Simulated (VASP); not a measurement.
# CrCuO2 (R-3m) in VASP: single point with PBEsol+U

Aim: the single point of CrCuO2 with PBEsol+U.

Program: VASP 6.6.1. These are calculated values, not measurements. Logs are shortened: lines on timing, memory, paths and dates and some standing lists are left out, and cuts for length are marked.

## (1) The cell of the first run

The structure is trigonal, space group R-3m (No. 166). Conventional cell: a = 3.012 Å, b = 3.012 Å, c = 17.579 Å, α = 90.00°, β = 90.00°, γ = 120.00°. Within 2.5 Å of Cu (site symmetry -3m) lie 2 O at 1.90 Å. Within 2.7 Å of Cr (site symmetry -3m) lie 6 O at 2.02 Å. O (site symmetry 3m) has 1 Cu at 1.90 Å and 3 Cr at 2.02 Å within 2.5 Å.

## (2) Single point, PBEsol+U, collinear spin

INCAR

```
SYSTEM = CrCuO2
  ALGO = Normal
  EDIFF = 1E-6
  ENCUT = 600
  GGA = PS
  GGA_COMPAT = .FALSE.
  ISIF = 2
  ISMEAR = -1
  ISPIN = 2
  LASPH = .TRUE.
  LCHARG = .FALSE.
  LDAU = .TRUE.
  LDAUJ = 0 0 0
  LDAUL = -1 2 -1
  LDAUPRINT = 1
  LDAUTYPE = 2
  LDAUU = 0 4.55 0
  LMAXMIX = 4
  LORBIT = 11
  LREAL = .FALSE.
  LWAVE = .FALSE.
  MAGMOM = -0.02 -0.02 2.82 2.82 -0.07 -0.07 -0.07 -0.07
  NBANDS = 49
  NELM = 200
  PREC = Accurate
  SIGMA = 0.04
```

KPOINTS

```
k-points
0
G
  9 5 5
  0 0 0
```

POSCAR

```
CrCuO2
1.0
   -1.5062164610      2.6088434380      0.0000000000
   -4.5186493830     -2.6088434380      0.0000000000
    1.5062164610      0.8696144790      5.8595975560
Cu Cr O
2 2 4
Direct
    0.5000000000      0.5000000000      0.0000000000
    0.0000000000      0.0000000000      0.0000000000
    0.5000000000      0.0000000000      0.5000000000
    0.0000000000      0.5000000000      0.5000000000
    0.5000000000      0.6079343740      0.3238031220
    0.0000000000      0.1079343740      0.3238031220
    0.5000000000      0.3920656260      0.6761968780
    0.0000000000      0.8920656260      0.6761968780
```

Potentials or basis: VASP PAW PBE potentials, release 64 (Cu, Cr_pv, O).

The run is started by

```sh
> cat potpaw_PBE.64/Cu/POTCAR potpaw_PBE.64/Cr_pv/POTCAR potpaw_PBE.64/O/POTCAR > POTCAR
> mpirun -np 1 vasp_std > vasp.out
```

OUTCAR:

```text
SYSTEM = CrCuO2
   EDIFF = 1E-6
   ENCUT = 600
   GGA = PS
   ISIF = 2
   ISMEAR = -1
   ISPIN = 2
   LASPH = .TRUE.
   LORBIT = 11
   LREAL = .FALSE.
   NELM = 200
   PREC = Accurate

 ion  position               nearest neighbor table
   1  0.500  0.500  0.000-   5 1.90   7 1.90
   2  0.000  0.000  0.000-   6 1.90   8 1.90
   3  0.500  0.000  0.500-   5 2.02   7 2.02   6 2.02   8 2.02   6 2.02   8 2.02   4 3.01   4 3.01
                             4 3.01   4 3.01
   4  0.000  0.500  0.500-   6 2.02   8 2.02   5 2.02   7 2.02   5 2.02   7 2.02   3 3.01   3 3.01
                             3 3.01   3 3.01
   5  0.500  0.608  0.324-   1 1.90   3 2.02   4 2.02   4 2.02
   6  0.000  0.108  0.324-   2 1.90   4 2.02   3 2.02   3 2.02
   7  0.500  0.392  0.676-   1 1.90   3 2.02   4 2.02   4 2.02
   8  0.000  0.892  0.676-   2 1.90   4 2.02   3 2.02   3 2.02

  LATTYP: Found a simple monoclinic cell.
 ALAT       =     5.2176868755
 B/A-ratio  =     0.5773502692
 C/A-ratio  =     1.1714513680
 COS(beta)  =    -0.2845473081

  Lattice vectors:

 A1 = (  -4.5186493830,  -2.6088434380,   0.0000000000)
 A2 = (   1.5062164610,  -2.6088434380,   0.0000000000)
 A3 = (   1.5062164610,   0.8696144790,   5.8595975560)

Analysis of symmetry for initial positions (statically):
=====================================================================
 Subroutine PRICEL returns following result:

  LATTYP: Found a trigonal (rhomboedric) cell.
 ALAT       =     6.1122664281
 COS(alpha) =     0.8785492442
[... 12 lines left out ...]
 Subroutine GETGRP returns: Found  4 space group operations
 (whereof  4 operations were pure point group operations)
 out of a pool of  4 trial point group operations.

The static configuration has the point symmetry C_2h.

Analysis of symmetry for dynamics (positions and initial velocities):
=====================================================================
 Subroutine PRICEL returns following result:

  LATTYP: Found a trigonal (rhomboedric) cell.
 ALAT       =     6.1122664281
 COS(alpha) =     0.8785492442
[... 12 lines left out ...]
 Subroutine GETGRP returns: Found  4 space group operations
 (whereof  4 operations were pure point group operations)
 out of a pool of  4 trial point group operations.

The dynamic configuration has the point symmetry C_2h.

Analysis of structural, dynamic, and magnetic symmetry:
=====================================================================
 Subroutine PRICEL returns following result:

  LATTYP: Found a trigonal (rhomboedric) cell.
 ALAT       =     6.1122664281
 COS(alpha) =     0.8785492442
[... 12 lines left out ...]
 Subroutine GETGRP returns: Found  4 space group operations
 (whereof  4 operations were pure point group operations)
 out of a pool of  4 trial point group operations.

The overall configuration has the point symmetry C_2h.

 Subroutine INISYM returns: Found  4 space group operations
 (whereof  4 operations are pure point group operations),
 and found     2 'primitive' translations

----------------------------------------------------------------------------------------

                                     Primitive cell

  volume of cell :      46.0504

  direct lattice vectors                    reciprocal lattice vectors
    -1.506216461  0.869614479  5.859597556    -0.331957599  0.191655809  0.056886728
     0.000000000 -1.739228959  5.859597556     0.000000000 -0.383311618  0.056886728
     1.506216461  0.869614479  5.859597556     0.331957599  0.191655809  0.056886728

  length of vectors
     6.112266428  6.112266428  6.112266428     0.387509866  0.387509866  0.387509866

  position of ions in fractional coordinates (direct lattice)
     0.000000000  0.000000000  1.000000000
     0.500000000  0.500000000  0.500000000
     0.107934374  0.107934374  0.107934374
     0.892065626  0.892065626  0.892065626

  ion indices of the primitive-cell ions
   primitive index   ion index
                 1           1
                 2           3
                 3           5
                 4           7

[... 115 lines left out ...]

spin component  1

  0.7223  0.0000  0.0000  0.3078 -0.0000
  0.0000  0.5431 -0.0000  0.0000  0.3078
  0.0000 -0.0000  0.9513 -0.0000  0.0000
  0.3078  0.0000 -0.0000  0.5431  0.0000
 -0.0000  0.3078  0.0000  0.0000  0.7223

spin component  2

  0.1074  0.0000  0.0000 -0.0756 -0.0000
  0.0000  0.1359 -0.0000 -0.0000 -0.0756
  0.0000 -0.0000  0.0347 -0.0000  0.0000
 -0.0756 -0.0000 -0.0000  0.1359  0.0000
 -0.0000 -0.0756  0.0000  0.0000  0.1074

 occupancies and eigenvectors

  o =  0.0347  v =  0.0000  0.0000  0.0000  0.0000  0.0000  0.0000 -0.0000 -1.0000 -0.0000  0.0000      0.0000  0.0000  0.0000  0.0000  0.0000  0.0000  0.0000  0.0000  0.0000  0.0000
  o =  0.0448  v =  0.0000  0.0000  0.0000  0.0000  0.0000 -0.6666 -0.3192  0.0000 -0.5529 -0.3848      0.0000  0.0000  0.0000  0.0000  0.0000  0.0000  0.0000  0.0000  0.0000  0.0000
  o =  0.0448  v =  0.0000  0.0000  0.0000  0.0000  0.0000  0.3848 -0.5529 -0.0000  0.3192 -0.6666      0.0000  0.0000  0.0000  0.0000  0.0000  0.0000  0.0000  0.0000  0.0000  0.0000
  o =  0.1985  v =  0.0000  0.0000  0.0000  0.0000  0.0000 -0.5529  0.3848 -0.0000  0.6666 -0.3192      0.0000  0.0000  0.0000  0.0000  0.0000  0.0000  0.0000  0.0000  0.0000  0.0000
  o =  0.1985  v =  0.0000  0.0000  0.0000  0.0000  0.0000  0.3192  0.6666 -0.0000 -0.3848 -0.5529      0.0000  0.0000  0.0000  0.0000  0.0000  0.0000  0.0000  0.0000  0.0000  0.0000
  o =  0.3121  v =  0.5198 -0.3999 -0.0000 -0.6927  0.3001  0.0000  0.0000  0.0000  0.0000  0.0000      0.0000  0.0000  0.0000  0.0000  0.0000  0.0000  0.0000  0.0000  0.0000  0.0000
  o =  0.3121  v = -0.3001 -0.6927 -0.0000  0.3999  0.5198  0.0000  0.0000  0.0000  0.0000  0.0000      0.0000  0.0000  0.0000  0.0000  0.0000  0.0000  0.0000  0.0000  0.0000  0.0000
  o =  0.9513  v =  0.0001  0.0000 -1.0000  0.0001  0.0000  0.0000  0.0000  0.0000  0.0000  0.0000      0.0000  0.0000  0.0000  0.0000  0.0000  0.0000  0.0000  0.0000  0.0000  0.0000
  o =  0.9533  v = -0.4001  0.5197  0.0000 -0.3003  0.6926  0.0000  0.0000  0.0000  0.0000  0.0000      0.0000  0.0000  0.0000  0.0000  0.0000  0.0000  0.0000  0.0000  0.0000  0.0000
  o =  0.9533  v =  0.6926  0.3003  0.0001  0.5197  0.4001  0.0000  0.0000  0.0000  0.0000  0.0000      0.0000  0.0000  0.0000  0.0000  0.0000  0.0000  0.0000  0.0000  0.0000  0.0000

atom =   4  type =  2  l = 2

 onsite density matrix

spin component  1

  0.7223  0.0000  0.0000  0.3078 -0.0000
  0.0000  0.5431 -0.0000  0.0000  0.3078
  0.0000 -0.0000  0.9513 -0.0000  0.0000
  0.3078  0.0000 -0.0000  0.5431  0.0000
 -0.0000  0.3078  0.0000  0.0000  0.7223

spin component  2

  0.1074  0.0000  0.0000 -0.0756 -0.0000
  0.0000  0.1359 -0.0000 -0.0000 -0.0756
  0.0000 -0.0000  0.0347 -0.0000  0.0000
 -0.0756 -0.0000 -0.0000  0.1359  0.0000
 -0.0000 -0.0756  0.0000  0.0000  0.1074

 occupancies and eigenvectors

  o =  0.0347  v =  0.0000  0.0000  0.0000  0.0000  0.0000  0.0000 -0.0000 -1.0000 -0.0000  0.0000      0.0000  0.0000  0.0000  0.0000  0.0000  0.0000  0.0000  0.0000  0.0000  0.0000
  o =  0.0448  v =  0.0000  0.0000  0.0000  0.0000  0.0000 -0.6666 -0.3192  0.0000 -0.5529 -0.3848      0.0000  0.0000  0.0000  0.0000  0.0000  0.0000  0.0000  0.0000  0.0000  0.0000
  o =  0.0448  v =  0.0000  0.0000  0.0000  0.0000  0.0000  0.3848 -0.5529 -0.0000  0.3192 -0.6666      0.0000  0.0000  0.0000  0.0000  0.0000  0.0000  0.0000  0.0000  0.0000  0.0000
  o =  0.1985  v =  0.0000  0.0000  0.0000  0.0000  0.0000 -0.5529  0.3848 -0.0000  0.6666 -0.3192      0.0000  0.0000  0.0000  0.0000  0.0000  0.0000  0.0000  0.0000  0.0000  0.0000
  o =  0.1985  v =  0.0000  0.0000  0.0000  0.0000  0.0000  0.3192  0.6666 -0.0000 -0.3848 -0.5529      0.0000  0.0000  0.0000  0.0000  0.0000  0.0000  0.0000  0.0000  0.0000  0.0000
  o =  0.3121  v =  0.5198 -0.3999 -0.0000 -0.6927  0.3001  0.0000  0.0000  0.0000  0.0000  0.0000      0.0000  0.0000  0.0000  0.0000  0.0000  0.0000  0.0000  0.0000  0.0000  0.0000
  o =  0.3121  v = -0.3001 -0.6927 -0.0000  0.3999  0.5198  0.0000  0.0000  0.0000  0.0000  0.0000      0.0000  0.0000  0.0000  0.0000  0.0000  0.0000  0.0000  0.0000  0.0000  0.0000
  o =  0.9513  v =  0.0001  0.0000 -1.0000  0.0001  0.0000  0.0000  0.0000  0.0000  0.0000  0.0000      0.0000  0.0000  0.0000  0.0000  0.0000  0.0000  0.0000  0.0000  0.0000  0.0000
  o =  0.9533  v = -0.4001  0.5197  0.0000 -0.3003  0.6926  0.0000  0.0000  0.0000  0.0000  0.0000      0.0000  0.0000  0.0000  0.0000  0.0000  0.0000  0.0000  0.0000  0.0000  0.0000
  o =  0.9533  v =  0.6926  0.3003  0.0001  0.5197  0.4001  0.0000  0.0000  0.0000  0.0000  0.0000      0.0000  0.0000  0.0000  0.0000  0.0000  0.0000  0.0000  0.0000  0.0000  0.0000

 number of electron      70.0000006 magnetization       6.0000217

 Free energy of the ion-electron system (eV)
  ---------------------------------------------------
  ext. energy  EPLUGINS =         0.00000000
  ---------------------------------------------------
  free energy    TOTEN  =       -56.08292004 eV

  energy without entropy =      -56.08292004  energy(sigma->0) =      -56.08292004

 E-fermi :   5.6737     XC(G=0): -11.5545

 val. band max:        4.8277503173   @ k =   0.1111   0.0000   0.0000
 cond. band min:       6.4504400244   @ k =   0.0000  -0.4000   0.2000
 fundamental gap:      1.6226897072
 Fermi energy:         5.6736516537

 spin component 1

 k-point     1 :       0.0000    0.0000    0.0000
  band No.  band energies     occupation
      1     -39.5354      1.00000
      2     -39.4157      1.00000
      3     -39.4136      1.00000
      4     -39.3861      1.00000
      5     -39.3809      1.00000
      6     -39.3809      1.00000
[... 2393 lines left out ...]
     46      13.7127      0.00000
     47      13.7612      0.00000

 [... further k-points ...]

 [bands above 47 left out]

------------------------ aborting loop because EDIFF is reached ----------------------------------------

  FORCE on cell =-STRESS in cart. coord.  units (eV):
  Direction    XX          YY          ZZ          XY          YZ          ZX
  --------------------------------------------------------------------------------------
  -------------------------------------------------------------------------------------
  Total       -1.8440194     -1.8442889     -8.8007737      0.0002334     -0.0000390     -0.0000677
  in kB      -32.0784139    -32.0831012   -153.0975523      0.0040593     -0.0006792     -0.0011768
  external PRESSURE =     -72.4196891 kB  Pullay stress =       0.0000000 kB

 VOLUME and BASIS-vectors are now :
 -----------------------------------------------------------------------------
  energy-cutoff  :      600.00
  volume of cell :       92.10
      direct lattice vectors                 reciprocal lattice vectors
    -1.506216461  2.608843438  0.000000000    -0.165978800  0.287483714  0.000000000
    -4.518649383 -2.608843438  0.000000000    -0.165978800 -0.095827905  0.056886728
     1.506216461  0.869614479  5.859597556     0.000000000  0.000000000  0.170660184

 POSITION                                       TOTAL-FORCE (eV/Angst)
 -----------------------------------------------------------------------------------
     -3.01243      0.00000      0.00000        -0.000000      0.000000      0.000000
      0.00000      0.00000      0.00000        -0.000000     -0.000000      0.000000
      0.00000      1.73923      2.92980         0.000000      0.000000      0.000000
     -1.50622     -0.86961      2.92980         0.000000      0.000000      0.000000
     -3.01243     -0.00000      1.89736         0.000087      0.000050     -0.322127
     -0.00000     -0.00000      1.89736         0.000087      0.000050     -0.322127
     -1.50622      0.86961      3.96224        -0.000087     -0.000050      0.322127
     -3.01243     -1.73923      3.96224        -0.000087     -0.000050      0.322127
 -----------------------------------------------------------------------------------
    total drift:                                0.000000      0.000000     -0.000000

  FREE ENERGIE OF THE ION-ELECTRON SYSTEM (eV)
  ---------------------------------------------------
  free  energy   TOTEN  =       -56.0829200430 eV

  energy  without entropy=      -56.0829200427  energy(sigma->0) =      -56.08292004

 total charge

# of ion       s       p       d       tot
------------------------------------------
    1        0.403   0.277   9.211   9.890
    2        0.403   0.277   9.211   9.890
    3        0.292   6.334   3.974  10.600
    4        0.292   6.334   3.974  10.600
    5        1.542   3.474   0.000   5.016
    6        1.542   3.474   0.000   5.016
    7        1.542   3.474   0.000   5.016
    8        1.542   3.474   0.000   5.016
--------------------------------------------------
tot          7.555  27.118  26.369  61.043

 magnetization (x)

# of ion       s       p       d       tot
------------------------------------------
    1        0.011   0.005  -0.013   0.002
    2        0.011   0.005  -0.013   0.002
    3        0.026   0.028   2.954   3.008
    4        0.026   0.028   2.954   3.008
    5       -0.004  -0.051   0.000  -0.054
    6       -0.004  -0.051   0.000  -0.054
    7       -0.004  -0.051   0.000  -0.054
    8       -0.004  -0.051   0.000  -0.054
--------------------------------------------------
tot          0.059  -0.137   5.882   5.803
```

It took 5.5 min on 1 thread of Intel Xeon 6975P-C (Granite Rapids), shared host; peak memory 0.61 GiB.

What came out:

- Free energy: -56.0829 eV
- Pressure: -7.2 GPa
- Largest force: 0.322 eV/Å
- Band gap on the k mesh: 1.62 eV
- Net moment: 6.00 μB per cell
- Site moments: Cu +0.00; Cr +3.01; O -0.05 μB
- Valence electrons inside the program's atomic spheres: Cu 9.89; Cr 10.60; O 5.02

Forces in eV/Å, atoms in the order of the input:
```
Cu   0.000  0.000  0.000
Cu   0.000  0.000  0.000
Cr   0.000  0.000  0.000
Cr   0.000  0.000  0.000
O    0.000  0.000 -0.322
O    0.000  0.000 -0.322
O    0.000  0.000  0.322
O    0.000  0.000  0.322
```

Eigenvalues of the final occupation matrices:
| site | spin | trace | eigenvalues |
| --- | --- | --- | --- |
| site 3 d | 1 | 3.48 | 0.31 0.31 0.95 0.95 0.95 |
| site 3 d | 2 | 0.52 | 0.03 0.04 0.04 0.20 0.20 |
| site 4 d | 1 | 3.48 | 0.31 0.31 0.95 0.95 0.95 |
| site 4 d | 2 | 0.52 | 0.03 0.04 0.04 0.20 0.20 |

Caveat: the stress differs along the axes, from -15 to -3 GPa; the PAW data sets were made with another functional, which shifts forces and pressure a little.
